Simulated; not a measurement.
## The perfect (6,6) C nanotube

What gap, if any, does the (6,6) C nanotube have, and how does it change with the functional and under strain?

Method: DFT PBE, plane waves, PAW; relaxation of a wire's period, in the first sound run; inputs show where later runs differ.

## Step 1: The structure

The cell holds 24 atoms: 24 C. Cell: a = 14.936 Å, b = 14.936 Å, c = 2.460 Å, α = 90.0°, β = 90.0°, γ = 90.0°. Vacuum lies along a and b. The structure's axis is c.

## Step 2: Relaxing the period

Band widths follow the bond lengths, so the wire is relaxed first. The atoms and the third cell vector are free; the box across stays fixed as vacuum. A Fermi-Dirac smearing is set since the result may be a metal. The pressure printed is a third of the stress's trace over the whole box, vacuum included; only the stress along the axis is relaxed.

The input, input.yaml:

```yaml
crystal:
  lattice:
    - [14.936, 0.0, 0.0]
    - [0.0, 14.936, 0.0]
    - [0.0, 0.0, 2.4595121467]
  atoms:
    - { symbol: C, position: [0.75593668, 0.593153348, 0.0] }
    - { symbol: C, position: [0.772362124, 0.500000023, 0.0] }
    - { symbol: C, position: [0.231775714, 0.547295206, 0.5] }
    - { symbol: C, position: [0.264127524, 0.636181074, 0.5] }
    - { symbol: C, position: [0.264127524, 0.363818972, 0.5] }
    - { symbol: C, position: [0.324929039, 0.291358549, 0.5] }
    - { symbol: C, position: [0.406846698, 0.75593668, 0.5] }
    - { symbol: C, position: [0.500000023, 0.772362124, 0.5] }
    - { symbol: C, position: [0.500000023, 0.227637922, 0.5] }
    - { symbol: C, position: [0.593153348, 0.244063366, 0.5] }
    - { symbol: C, position: [0.675071007, 0.708641497, 0.5] }
    - { symbol: C, position: [0.735872522, 0.636181074, 0.5] }
    - { symbol: C, position: [0.735872522, 0.363818972, 0.5] }
    - { symbol: C, position: [0.768224332, 0.452704841, 0.5] }
    - { symbol: C, position: [0.227637922, 0.500000023, 0.0] }
    - { symbol: C, position: [0.244063366, 0.406846698, 0.0] }
    - { symbol: C, position: [0.291358549, 0.675071007, 0.0] }
    - { symbol: C, position: [0.363818972, 0.735872522, 0.0] }
    - { symbol: C, position: [0.363818972, 0.264127524, 0.0] }
    - { symbol: C, position: [0.452704841, 0.231775714, 0.0] }
    - { symbol: C, position: [0.547295206, 0.768224332, 0.0] }
    - { symbol: C, position: [0.636181074, 0.735872522, 0.0] }
    - { symbol: C, position: [0.636181074, 0.264127524, 0.0] }
    - { symbol: C, position: [0.708641497, 0.324929039, 0.0] }
kpoints:
  mp_grid: { grid: [1, 1, 33] }
scf:
  occupations: { method: fermi_dirac, width: 0.05 }
hamiltonian:
  xc: pbe
relax:
  cell: { fix: [a, b, alpha, beta, gamma] }
  max_steps: 60
```

On the command line:

```bash
$ dft run input.yaml --threads 4 --pin off --max-ram 16384MiB --backend cpu --events-out ev --progress --plain --runs-dir out
```

Numbers of over 12 decimals in the logs are rounded to 6 here.

Output:

```text
Engine: dft, aarch64-unknown-linux-gnu
Pseudopotentials: kind: paw
Pseudopotential: C, paw, valence charge 4, recommended cutoff 420 eV (normal), C.paw
Functional definition: PBE
  parameter kappa = 0.804
  parameter beta = 0.066725
  exchange = pbe_x(kappa = kappa, mu = beta*pi^2/3)
  correlation = pbe_c(beta = beta)
Crystal: 24 atoms, lattice volume = 548.678 Å³
Basis set: ecut = 420 eV, 10661 PW (Γ), exchange–correlation on 200×200×36 points (8 copies of the dense FFT grid, shifted against one another)
Bands: 72, of which v1, the nominal top of the filled ones, is band 48 counted from 1 (47 counted from 0)
Symmetry: 8 space group operations
Space group: P42/m (ITA 84), of the structure as read, at distance tolerance 8.2e-5 Å
k-points: 17 of 33
Non-local potential: C, projectors of the file, l = 0: 2, l = 1: 2, l = 2: 1
PAW form: soft (Blöchl's): semilocal exchange-correlation on the pseudo side does not see the compensation charge
PAW one-centre angular grid: C, 110 points (default); XC on 64 Gauss nodes
Initial density: superposition of atomic densities (neutral atoms: chi_scale 0, normalization atom), corrected by the library's trained network
Initial wavefunctions: pseudopotential atomic-orbital guess
Functional: x = pbe(κ = 0.804, μ = 0.219515), c = pbe(β = 0.066725)
SCF iter   1: F=—  HF=-6019.691696 eV  |F-HF|=—  |Δ(HF+E_count)|=         —  Δρ=2.79e-3  dr2=5.92e-2  ethr=1.77e-3  ⟨swp⟩=13.1  Hψ=8508  notcnv=0  defer=152
preconditioner: auto → Resta (q_TF=auto, 2.040 Å⁻¹)  ε∞=2.2  [insulator: Δε(μ)=0.385 eV  Ē_g=14.444 eV  σ=0.050 eV  W_gap=0.96  n_scr=68 (ndim 8)  ℏωp=15.5 eV  f_vac=0.583  D(μ)=0.17/eV (n_scr^D=0)  ε∞_Penn≈2.2  vacuum switching on, ρ_ref=1.5e-2 e/Å³]
SCF iter   2: F=—  HF=-6019.693289 eV  |F-HF|=—  |Δ(HF+E_count)|=   1.59e-3  Δρ=1.33e-3  dr2=6.75e-3  ethr=6.16e-5  ⟨swp⟩=2.1  Hψ=1966  notcnv=0  defer=277
SCF iter   3: F=—  HF=-6019.696555 eV  |F-HF|=—  |Δ(HF+E_count)|=   3.27e-3  Δρ=4.47e-4  dr2=8.27e-4  ethr=7.04e-6  ⟨swp⟩=2.7  Hψ=1551  notcnv=0  defer=277
SCF iter   4: F=—  HF=-6019.699137 eV  |F-HF|=—  |Δ(HF+E_count)|=   2.58e-3  Δρ=5.49e-5  dr2=1.58e-5  ethr=8.62e-7  ⟨swp⟩=3.4  Hψ=1863  notcnv=0  defer=277
SCF iter   5: F=—  HF=-6019.698657 eV  |F-HF|=—  |Δ(HF+E_count)|=   4.81e-4  Δρ=3.50e-5  dr2=1.58e-5  ethr=1.64e-8  ⟨swp⟩=2.0  Hψ=1886  notcnv=0  defer=281
SCF iter   6: F=—  HF=-6019.698654 eV  |F-HF|=—  |Δ(HF+E_count)|=   2.95e-6  Δρ=3.76e-6  dr2=1.13e-7  ethr=1.04e-10  ⟨swp⟩=4.5  Hψ=5111  notcnv=0
SCF iter   7: F=-6019.698654 eV  HF=-6019.698654 eV  |F-HF|=7.05e-9  |Δ(HF+E_count)|=   1.95e-7  Δρ=1.48e-6  dr2=1.15e-8  ethr=1.04e-10  ⟨swp⟩=4.3  Hψ=3560  notcnv=0
SCF 1 converged in 7 iterations: F = -6019.698654 eV  dr2 = 1.15e-8
  greatest PAW one-centre occupation: 0.675 electrons in one spin orbital (limit 2), on the C atom at site 20 (counted from 0), in its partial waves of l = 0
relax step   1: F+E_penalty+E_count = -6019.69865406 eV  Δ(F+E_penalty+E_count) = +0.000e0 eV  max|allowed force component| = 1.636e-1 eV/Å  Δτ_max = 0.0000 Å  P = +2.102 GPa  Ω = 548.678 Å³  fix = [a, b, alpha, beta, gamma]  reactions: a +2.247, b +2.247 GPa  (7 SCF iters, dr2 threshold 1.00e-7 eV, accepted)
Crystal: 24 atoms, lattice volume = 549.345 Å³
Basis set: ecut = 420 eV, 10677 PW (Γ), exchange–correlation on 200×200×36 points (8 copies of the dense FFT grid, shifted against one another)
Initial density: handed on by an earlier stage of this run
Initial wavefunctions: those handed on with the density
iter 1 solved again at ethr=2.74e-4 eV; its pass at ethr=3.10e-3 eV (dr2=2.63e-1 eV) is discarded
SCF iter   1: F=—  HF=-6019.853788 eV  |F-HF|=—  |Δ(HF+E_count)|=         —  Δρ=7.41e-3  dr2=2.59e-1  ethr=2.74e-4  ⟨swp⟩=5.8  Hψ=5475  notcnv=0  defer=1
preconditioner: auto → Resta (q_TF=auto, 2.040 Å⁻¹)  ε∞=2.2  [insulator: Δε(μ)=0.330 eV  Ē_g=14.234 eV  σ=0.050 eV  W_gap=0.93  n_scr=68 (ndim 8)  ℏωp=15.5 eV  f_vac=0.581  D(μ)=0.22/eV (n_scr^D=0)  ε∞_Penn≈2.2  vacuum switching on, ρ_ref=1.5e-2 e/Å³]
SCF iter   2: F=—  HF=-6019.781913 eV  |F-HF|=—  |Δ(HF+E_count)|=   7.19e-2  Δρ=2.80e-3  dr2=1.88e-2  ethr=2.70e-4  ⟨swp⟩=3.6  Hψ=2327  notcnv=0  defer=15
SCF iter   3: F=—  HF=-6019.778185 eV  |F-HF|=—  |Δ(HF+E_count)|=   3.73e-3  Δρ=9.44e-4  dr2=2.71e-3  ethr=1.96e-5  ⟨swp⟩=2.2  Hψ=1796  notcnv=0  defer=15
SCF iter   4: F=—  HF=-6019.777665 eV  |F-HF|=—  |Δ(HF+E_count)|=   5.20e-4  Δρ=6.12e-5  dr2=1.52e-5  ethr=2.82e-6  ⟨swp⟩=2.3  Hψ=1642  notcnv=0  defer=15
SCF iter   5: F=—  HF=-6019.777399 eV  |F-HF|=—  |Δ(HF+E_count)|=   2.66e-4  Δρ=1.34e-5  dr2=1.45e-6  ethr=2.50e-9  ⟨swp⟩=5.0  Hψ=4411  notcnv=0
SCF iter   6: F=-6019.777398 eV  HF=-6019.777399 eV  |F-HF|=3.60e-7  |Δ(HF+E_count)|=   2.01e-7  Δρ=6.26e-6  dr2=4.29e-7  ethr=1.51e-9  ⟨swp⟩=2.4  Hψ=3968  notcnv=0
SCF 2 converged in 6 iterations: F = -6019.777398 eV  dr2 = 4.29e-7
  greatest PAW one-centre occupation: 0.672 electrons in one spin orbital (limit 2), on the C atom at site 13 (counted from 0), in its partial waves of l = 0
relax step   2: F+E_penalty+E_count = -6019.77739828 eV  Δ(F+E_penalty+E_count) = -7.874e-2 eV  max|allowed force component| = 6.961e-2 eV/Å  Δτ_max = 0.0313 Å  P = +0.661 GPa  Ω = 549.345 Å³  energy of the carried Pulay correction = -8.840e-4 eV  fix = [a, b, alpha, beta, gamma]  reactions: a +0.613, b +0.613 GPa  (6 SCF iters, dr2 threshold 2.40e-6 eV, accepted)
Crystal: 24 atoms, lattice volume = 550.155 Å³
Basis set: ecut = 420 eV, 10701 PW (Γ), exchange–correlation on 200×200×36 points (8 copies of the dense FFT grid, shifted against one another)
iter 1 solved again at ethr=3.12e-5 eV; its pass at ethr=3.10e-3 eV (dr2=2.99e-2 eV) is discarded
SCF iter   1: F=—  HF=-6019.793965 eV  |F-HF|=—  |Δ(HF+E_count)|=         —  Δρ=2.55e-3  dr2=3.16e-2  ethr=3.12e-5  ⟨swp⟩=2.1  Hψ=4363  notcnv=0
preconditioner: auto → Resta (q_TF=auto, 2.039 Å⁻¹)  ε∞=2.2  [insulator: Δε(μ)=0.311 eV  Ē_g=14.227 eV  σ=0.050 eV  W_gap=0.91  n_scr=68 (ndim 8)  ℏωp=15.5 eV  f_vac=0.580  D(μ)=0.24/eV (n_scr^D=0)  ε∞_Penn≈2.2  vacuum switching on, ρ_ref=1.5e-2 e/Å³]
SCF iter   2: F=—  HF=-6019.785017 eV  |F-HF|=—  |Δ(HF+E_count)|=   8.95e-3  Δρ=9.72e-4  dr2=2.39e-3  ethr=3.12e-5  ⟨swp⟩=2.0  Hψ=1753  notcnv=0
SCF iter   3: F=—  HF=-6019.784492 eV  |F-HF|=—  |Δ(HF+E_count)|=   5.26e-4  Δρ=3.18e-4  dr2=3.11e-4  ethr=2.49e-6  ⟨swp⟩=2.2  Hψ=1878  notcnv=0
SCF iter   4: F=—  HF=-6019.784219 eV  |F-HF|=—  |Δ(HF+E_count)|=   2.73e-4  Δρ=2.10e-5  dr2=2.80e-6  ethr=3.24e-7  ⟨swp⟩=2.1  Hψ=1663  notcnv=0
SCF iter   5: F=—  HF=-6019.784221 eV  |F-HF|=—  |Δ(HF+E_count)|=   2.10e-6  Δρ=1.19e-5  dr2=1.65e-6  ethr=1.49e-9  ⟨swp⟩=4.9  Hψ=4155  notcnv=0
SCF iter   6: F=-6019.784221 eV  HF=-6019.784221 eV  |F-HF|=2.98e-8  |Δ(HF+E_count)|=   3.21e-7  Δρ=3.45e-6  dr2=6.45e-8  ethr=1.49e-9  ⟨swp⟩=4.0  Hψ=3485  notcnv=0
SCF 3 converged in 6 iterations: F = -6019.784221 eV  dr2 = 6.45e-8
  greatest PAW one-centre occupation: 0.671 electrons in one spin orbital (limit 2), on the C atom at site 15 (counted from 0), in its partial waves of l = 0
relax step   3: F+E_penalty+E_count = -6019.78422062 eV  Δ(F+E_penalty+E_count) = -6.822e-3 eV  max|allowed force component| = 2.702e-2 eV/Å  Δτ_max = 0.0107 Å  P = +0.011 GPa  Ω = 550.155 Å³  energy of the carried Pulay correction = -1.955e-3 eV  fix = [a, b, alpha, beta, gamma]  reactions: a +0.016, b +0.016 GPa  (6 SCF iters, dr2 threshold 1.43e-6 eV, accepted)
[...]
relax step   4: F+E_penalty+E_count = -6019.78427330 eV  Δ(F+E_penalty+E_count) = -5.267e-5 eV  max|allowed force component| = 3.230e-3 eV/Å  Δτ_max = 0.0012 Å  P = -0.012 GPa  Ω = 550.185 Å³  energy of the carried Pulay correction = -1.995e-3 eV  fix = [a, b, alpha, beta, gamma]  reactions: a -0.013, b -0.013 GPa  (5 SCF iters, dr2 threshold 4.56e-8 eV, accepted)
Initial wavefunctions: pseudopotential atomic-orbital guess (no wavefunctions were taken with the density)
iter 1 solved again at ethr=4.85e-7 eV; its pass at ethr=3.10e-3 eV (dr2=4.65e-4 eV) is discarded
SCF iter   1: F=—  HF=-6019.786287 eV  |F-HF|=—  |Δ(HF+E_count)|=         —  Δρ=1.22e-5  dr2=1.19e-7  ethr=4.85e-7  ⟨swp⟩=11.9  Hψ=13889  notcnv=0  defer=14
eigensolver tolerance schedule: the retry pair's looser diagonalisation over-reported the residual by 3920.91 of it (diagonalisation noise at 1.58 of the residual, at the tolerance the schedule requests for it); recorded, not acted on — ethr = c·dr2/N_el stays at c = 1.0e-1
preconditioner: auto → Resta (q_TF=auto, 2.039 Å⁻¹)  ε∞=2.2  [insulator: Δε(μ)=0.305 eV  Ē_g=14.253 eV  σ=0.050 eV  W_gap=0.91  n_scr=68 (ndim 8)  ℏωp=15.5 eV  f_vac=0.580  D(μ)=0.25/eV (n_scr^D=0)  ε∞_Penn≈2.2  vacuum switching on, ρ_ref=1.5e-2 e/Å³]
SCF iter   2: F=—  HF=-6019.786092 eV  |F-HF|=—  |Δ(HF+E_count)|=   1.95e-4  Δρ=6.18e-6  dr2=2.70e-8  ethr=1.24e-10  ⟨swp⟩=3.7  Hψ=3115  notcnv=0  defer=11
SCF iter   3: F=—  HF=-6019.786099 eV  |F-HF|=—  |Δ(HF+E_count)|=   7.28e-6  Δρ=1.52e-6  dr2=8.04e-9  ethr=2.81e-11  ⟨swp⟩=3.0  Hψ=2202  notcnv=0  defer=11
SCF iter   4: F=—  HF=-6019.786100 eV  |F-HF|=—  |Δ(HF+E_count)|=   5.30e-7  Δρ=2.79e-7  dr2=3.49e-10  ethr=8.37e-12  ⟨swp⟩=2.0  Hψ=1519  notcnv=0  defer=11
SCF iter   5: F=-6019.786100 eV  HF=-6019.786100 eV  |F-HF|=1.56e-10  |Δ(HF+E_count)|=  8.39e-10  Δρ=1.12e-7  dr2=3.04e-11  ethr=1.00e-12  ⟨swp⟩=4.0  Hψ=3712  notcnv=0
SCF 5 converged in 5 iterations: F = -6019.786100 eV  dr2 = 3.04e-11
relax step   5: F+E_penalty+E_count = -6019.78609958 eV  Δ(F+E_penalty+E_count) = -1.826e-3 eV  max|allowed force component| = 3.011e-3 eV/Å  Δτ_max = 0.0000 Å  P = -0.006 GPa  Ω = 550.185 Å³  fix = [a, b, alpha, beta, gamma]  reactions: a -0.001, b -0.001 GPa  stress off target by 1.54e-2 GPa on what of the cell is left free  SCF on the basis re-selected at this cell (its energy is not comparable with the rows above)  (5 SCF iters)
basis re-selected at this cell: Δ(F+E_penalty+E_count) = -1.826e-3 eV, ΔP = +0.006 GPa vs the last step (what re-selecting the basis moved, of the pressure what is left beyond the Pulay correction that the steps carried, after the strain that the cell walked since its last selection, with what the two solves' SCF thresholds leave and, on support functions, any second-order correction that the steps lacked; it is no m [...]
SCF converged after 5 iterations
Free energy (F): -6019.786100 eV
Harris-Foulkes:  -6019.786100 eV  (|F-HF|=1.56e-10)
Internal energy: -6019.783291 eV  (E = F + TS)
E sigma→0 (E₀):  -6019.784695 eV
Entropy (-TS):   -0.002809 eV (-0.117 meV/atom)
Fermi energy:    0.128685 eV
--- Per-component energies (eV) ---
  E_band       = -873.130400
  E_kinetic    = 2177.440355
  E_local      = -19084.811414  (includes V_loc(G=0)·N_el)
  E_nonlocal   = 654.294378
  E_hartree    = 8483.046694
  E_xc         = -1149.929160
  E_vxc        = -1423.478537  (∫ρ·V_xc dr)
  E_paw        = -2383.758156  (= ΣΔE_a)
  E_vpaw       = -162.669064  (= ΣTr[D̂ρ^β])
  E_aug_tail   = 0.000182  (compensation charges beyond the density's cutoff)
  E_ewald      = 5283.933830
  E_smearing   = -0.002809  (= −TS)
  E_closure    = -0.000000  (closes the sum)
  Σ components = -6019.786100   (vs F -6019.786100, Δ=0.00e0)
--- Forces (eV/Å), atoms counted from 1 ---
  atom   1  C     -0.00080966     0.00258406     0.00000000
  atom   2  C     -0.00006080    -0.00280846    -0.00000000
  atom   3  C     -0.00064989    -0.00301095     0.00000000
  atom   4  C      0.00126017     0.00224632     0.00000000
  atom   5  C     -0.00175851     0.00259930     0.00000000
  atom   6  C      0.00231329    -0.00238903     0.00000000
  atom   7  C     -0.00258406    -0.00080966     0.00000000
  atom   8  C      0.00280846    -0.00006080     0.00000000
  atom   9  C     -0.00280846     0.00006080    -0.00000000
  atom  10  C      0.00258406     0.00080966    -0.00000000
  atom  11  C     -0.00231329     0.00238903    -0.00000000
  atom  12  C      0.00175851    -0.00259930    -0.00000000
  atom  13  C     -0.00126017    -0.00224632    -0.00000000
  atom  14  C      0.00064989     0.00301095    -0.00000000
  atom  15  C      0.00006080     0.00280846     0.00000000
  atom  16  C      0.00080966    -0.00258406    -0.00000000
  atom  17  C     -0.00238903    -0.00231329     0.00000000
  atom  18  C      0.00259930     0.00175851     0.00000000
  atom  19  C     -0.00224632     0.00126017    -0.00000000
  atom  20  C      0.00301095    -0.00064989    -0.00000000
  atom  21  C     -0.00301095     0.00064989     0.00000000
  atom  22  C      0.00224632    -0.00126017     0.00000000
  atom  23  C     -0.00259930    -0.00175851    -0.00000000
  atom  24  C      0.00238903     0.00231329    -0.00000000
  max |Σ_I F_I| component: 4.34e-19 eV/Å
--- Stress (GPa, compression-positive) ---
       -0.001137       0.000000       0.000000
       -0.000000      -0.001137      -0.000000
        0.000000      -0.000000      -0.015413
  P = ⅓ Tr σ = -0.0059 GPa (-0.059 kbar)
--- Relaxed structure (4 steps of the walk, 4 accepted, 1 SCFs on fresh bases) ---
  F+E_penalty+E_count = -6019.78609958 eV   max|allowed force component| = 3.011e-3 eV/Å   (the final SCF, on the basis selected at the relaxed cell)
  cell:  # Å, volume = 550.1851 Å³
    - [14.936, 0, 0.0]
    - [0, 14.936, 0.0]
    - [0.0, 0.0, 2.466268]
  atoms:
    - { symbol: C, position: [0.758549, 0.594231, 0.0] }
    - { symbol: C, position: [0.775197, 0.500184, 0.0] }
    - { symbol: C, position: [0.228963, 0.547668, 0.500000] }
    - { symbol: C, position: [0.261584, 0.637435, 0.500000] }
    - { symbol: C, position: [0.261777, 0.362249, 0.500000] }
    - { symbol: C, position: [0.323207, 0.289118, 0.500000] }
    - { symbol: C, position: [0.405769, 0.758549, 0.500000] }
    - { symbol: C, position: [0.499816, 0.775197, 0.500000] }
    - { symbol: C, position: [0.500184, 0.224803, 0.500000] }
    - { symbol: C, position: [0.594231, 0.241451, 0.500000] }
    - { symbol: C, position: [0.676793, 0.710882, 0.500000] }
    - { symbol: C, position: [0.738223, 0.637751, 0.500000] }
    - { symbol: C, position: [0.738416, 0.362565, 0.500000] }
    - { symbol: C, position: [0.771037, 0.452332, 0.500000] }
    - { symbol: C, position: [0.224803, 0.499816, 0.0] }
    - { symbol: C, position: [0.241451, 0.405769, 0.0] }
    - { symbol: C, position: [0.289118, 0.676793, 0.0] }
    - { symbol: C, position: [0.362249, 0.738223, 0.0] }
    - { symbol: C, position: [0.362565, 0.261584, 0.0] }
    - { symbol: C, position: [0.452332, 0.228963, 0.0] }
    - { symbol: C, position: [0.547668, 0.771037, 0.0] }
    - { symbol: C, position: [0.637435, 0.738416, 0.0] }
    - { symbol: C, position: [0.637751, 0.261777, 0.0] }
    - { symbol: C, position: [0.710882, 0.323207, 0.0] }
```

Wall time 65 s (4 threads of Arm Neoverse V1, shared host); peak memory 1.5 GiB.

Relaxation path:

| step | energy less that of the first step (eV) | largest force component (eV/Å) | pressure (GPa) | volume (Å³) |
| --- | --- | --- | --- | --- |
| 1 | 0.0000 | 0.1636 | 2.10 | 548.68 |
| 2 | -0.0787 | 0.0696 | 0.66 | 549.35 |
| 3 | -0.0856 | 0.0270 | 0.01 | 550.15 |
| 4 | -0.0856 | 0.0032 | -0.01 | 550.19 |
| 5* | -0.0874 | 0.0030 | -0.01 | 550.19 |

Relaxation steps marked * repeat the geometry before them on a plane-wave basis chosen anew for their cell, so energy and pressure can jump there.

Forces are held to the 8 operations that the run works with; a distortion that breaks them can't arise in this run.

| cell as run | before | after | change |
| --- | --- | --- | --- |
| c (Å) | 2.460 | 2.466 | +0.3 % |

The atoms that moved most (Å, along periodic axes as changes of fractional coordinates times the final cell, across vacuum about the mean position):

| atom | dx | dy | dz | length |
| --- | --- | --- | --- | --- |
| C2 | 0.042 | 0.003 | 0.000 | 0.042 |
| C8 | -0.003 | 0.042 | 0.000 | 0.042 |
| C9 | 0.003 | -0.042 | 0.000 | 0.042 |
| C15 | -0.042 | -0.003 | 0.000 | 0.042 |
| C14 | 0.042 | -0.006 | 0.000 | 0.042 |
| C20 | -0.006 | -0.042 | 0.000 | 0.042 |
| C21 | 0.006 | 0.042 | 0.000 | 0.042 |
| C3 | -0.042 | 0.006 | 0.000 | 0.042 |

This step gave:

```
energy at zero smearing    : -6019.7847 eV
cell length along the wire : 2.466 Å
```

The cell's length comes to 2.466 Å with spin left out.

[end of part 1 of 3]

[Logs are printed without paths, hosts, clocks, repeated set-up lines and the standing remarks that a program may print on its own settings, such as how far it seeks lower states.]

[Hosts, paths, dates, database ids (printed as entryN), source tags and the programs' standing remarks are cut or masked in the printed files.]
